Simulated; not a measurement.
An input:

```yaml
crystal:
  lattice:
    - [0.0, 2.5257020593, 2.5257020593]
    - [2.5257020593, 0.0, 2.5257020593]
    - [2.5257020593, 2.5257020593, 0.0]
  atoms:
    - { symbol: "Y", position: [0.0, 0.0, 0.0] }
hamiltonian:
  xc: revpbe
  pseudopotentials:
    kind: paw
    paw:
      "Y": "pseudopotentials/Y.paw"
basis:
  ecutwfc: 420
  fft_grid_basis: typed
kpoints:
  mp_grid: { grid: [12, 12, 12], shift: [0, 0, 0] }
magnetization:
  spin_polarized: false
scf:
  occupations: { method: fermi_dirac, width: 0.1 }
  lower_state_search: "off"
output:
  stress: true
  write_density: true
  write_potential: true
  elf: true
  volumetric_format: npy
```

and its output:

```
Engine: dft, aarch64-unknown-linux-gnu
Pseudopotentials: kind: paw
Pseudopotential: Y, paw, valence charge 11, recommended cutoff 420 eV (normal) 
Functional definition: revPBE
  parameter kappa = 1.245
  parameter beta = 0.06672455060314922
  exchange = pbe_x(kappa = kappa, mu = beta*pi^2/3)
  correlation = pbe_c(beta = beta)
Crystal: 1 atoms, lattice volume = 32.224 Å³
Basis set: ecut = 420 eV, 609 PW (Γ)
Bands: 10, of which v1, the nominal top of the filled ones, is band 6 counted from 1 (5 counted from 0)
Symmetry: 48 space group operations
Space group: Fm-3m (ITA 225), of the structure as read, at distance tolerance 3.2e-5 Å
k-points: 72 of 1728
Non-local potential: Y, projectors of the file, l = 0: 3, l = 1: 2, l = 2: 2, l = 3: 1
PAW form: soft (Blöchl's): semilocal exchange-correlation on the pseudo side does not see the compensation charge
PAW frozen core: Y, regenerated for the run's functional, and the local potential with it (the file was generated under x = pbe(κ = 0.804, μ = 0.2195149727645171), c = pbe(β = 0.06672455060314922))
PAW one-centre angular grid: Y, 590 points (default); XC on 64 Gauss nodes
Initial density: superposition of atomic densities (neutral atoms: chi_scale 0, normalization atom), corrected by the library's trained network
Initial wavefunctions: pseudopotential atomic-orbital guess
Functional: x = revpbe(κ = 1.245, μ = 0.2195149727645171), c = pbe(β = 0.06672455060314922)
SCF iter   1: F=—  HF=-3853.497858 eV  |F-HF|=—  |Δ(HF+E_count)|=         —  Δρ=1.97e-3  dr2=7.99e-4  ethr=1.77e-3  ⟨swp⟩=5.0  Hψ=4070  notcnv=0
SCF iter   2: F=—  HF=-3853.498151 eV  |F-HF|=—  |Δ(HF+E_count)|=   2.93e-4  Δρ=1.22e-3  dr2=3.71e-4  ethr=7.26e-6  ⟨swp⟩=2.8  Hψ=1701  notcnv=0
SCF iter   3: F=—  HF=-3853.498268 eV  |F-HF|=—  |Δ(HF+E_count)|=   1.18e-4  Δρ=3.27e-4  dr2=3.04e-5  ethr=3.38e-6  ⟨swp⟩=3.0  Hψ=1230  notcnv=0
SCF iter   4: F=—  HF=-3853.498256 eV  |F-HF|=—  |Δ(HF+E_count)|=   1.23e-5  Δρ=1.18e-4  dr2=2.24e-6  ethr=2.76e-7  ⟨swp⟩=2.6  Hψ=1125  notcnv=0
SCF iter   5: F=—  HF=-3853.498256 eV  |F-HF|=—  |Δ(HF+E_count)|=   1.34e-7  Δρ=2.98e-5  dr2=2.74e-7  ethr=2.03e-8  ⟨swp⟩=2.0  Hψ=1132  notcnv=0
SCF iter   6: F=-3853.498256 eV  HF=-3853.498256 eV  |F-HF|=9.60e-9  |Δ(HF+E_count)|=   1.11e-7  Δρ=7.05e-6  dr2=1.37e-8  ethr=9.09e-10  ⟨swp⟩=7.1  Hψ=3401  notcnv=0
SCF 1 converged in 6 iterations: F = -3853.498256 eV  dr2 = 1.37e-8
SCF converged after 6 iterations
Free energy (F): -3853.498256 eV
Harris-Foulkes:  -3853.498256 eV  (|F-HF|=9.60e-9)
Internal energy: -3853.443915 eV  (E = F + TS)
E sigma→0 (E₀):  -3853.471086 eV
Entropy (-TS):   -0.054341 eV (-54.341 meV/atom)
Fermi energy:    9.677506 eV
--- Per-component energies (eV) ---
  E_band       = -118.219111
  E_kinetic    = 304.992417
  E_local      = -606.761135  (includes V_loc(G=0)·N_el)
  E_nonlocal   = 49.618411
  E_hartree    = 192.678464
  E_xc         = -173.349267
  E_vxc        = -198.700310  (∫ρ·V_xc dr)
  E_paw        = -2829.853617  (= ΣΔE_a)
  E_vpaw       = -52.722531  (= ΣTr[D̂ρ^β])
  E_aug_tail   = 0.000003  (compensation charges beyond the density's cutoff)
  E_ewald      = -790.717473
  E_core_change = -0.051719  (= ΣΔE_core)
  E_smearing   = -0.054341  (= −TS)
  E_closure    = -0.000000  (closes the sum)
  Σ components = -3853.498256   (vs F -3853.498256, Δ=0.00e0)
--- Stress (GPa, compression-positive) ---
        1.587881      -0.000000      -0.000000
       -0.000000       1.587881       0.000000
        0.000000      -0.000000       1.587881
  P = ⅓ Tr σ = 1.5879 GPa (15.879 kbar)
--- Band table (eV; the first three rows and the last of 72) ---
  k-point 0: bands = ["-32.9749", "-12.6799", "-12.6799", "-12.6799", "4.9519", "11.4887", "11.4887", "11.4887", "13.5229", "13.5229"]
  k-point 1: bands = ["-32.9704", "-12.7210", "-12.6850", "-12.6850", "5.1248", "11.2922", "11.5696", "11.5696", "13.4325", "13.4325"]
  k-point 2: bands = ["-32.9580", "-12.8317", "-12.6991", "-12.6991", "5.6131", "10.8465", "11.7310", "11.7310", "13.3088", "13.3088"]
  k-point 71: bands = ["-32.8843", "-13.0591", "-13.0591", "-12.8957", "8.9120", "9.9324", "9.9324", "12.3467", "15.4037", "17.1776"]
```

Run time: the revPBE equation of state behind this took 1.1 s of wall time on 2 threads of Arm Neoverse V1. The host was shared, so the time is rough. The program was a development build.
